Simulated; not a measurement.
All numbers below come from DFT PBE, scalar-relativistic, plane waves, PAW. Several structures of CsIn were relaxed, and the powder pattern of one of them was computed from 10° to 70° in 2θ (λ = 1.5406 Å; lines under 1 % are left out).

Cu Kα1 powder pattern (kinematic, no thermal factors).
2θ (°) (relative intensity): 27.29 (100), 38.98 (19), 48.23 (41), 56.30 (13), 63.67 (18)

**Question.** Which structure gives it?
A. Space group Pm-3m (No. 221), cubic, a = 4.618 Å. Cs has 8 In at 4.00 Å and 6 Cs at 4.62 Å; In is surrounded by 8 Cs at 4.00 Å and 6 In at 4.62 Å.
B. Space group P6_3mc (No. 186), hexagonal, a = 4.101 Å, c = 13.804 Å. Cs is surrounded by 4 In at 3.79–3.91 Å and 6 Cs at 4.10 Å; around In lie 4 Cs at 3.79–3.91 Å and 6 In at 4.10 Å.
C. Space group Cmcm (No. 63), orthorhombic, a = 6.401 Å, b = 13.305 Å, c = 5.180 Å. Cs is surrounded by 7 In at 4.06–4.36 Å, 6 Cs at 4.77–4.89 Å and 2 Cs at 5.18 Å; In has 2 In at 2.84 Å and 7 Cs at 4.06–4.36 Å.

**Answer.** A. Its strongest line, at 2θ = 27.29°, has d = λ/(2 sin θ) = 3.265 Å and is the (1 1 0) reflection of the conventional Pm-3m cell with a = 4.618 Å. The others have their strongest lines at 25.9° (B); 23.1° (C).

The cells needn't be stable.
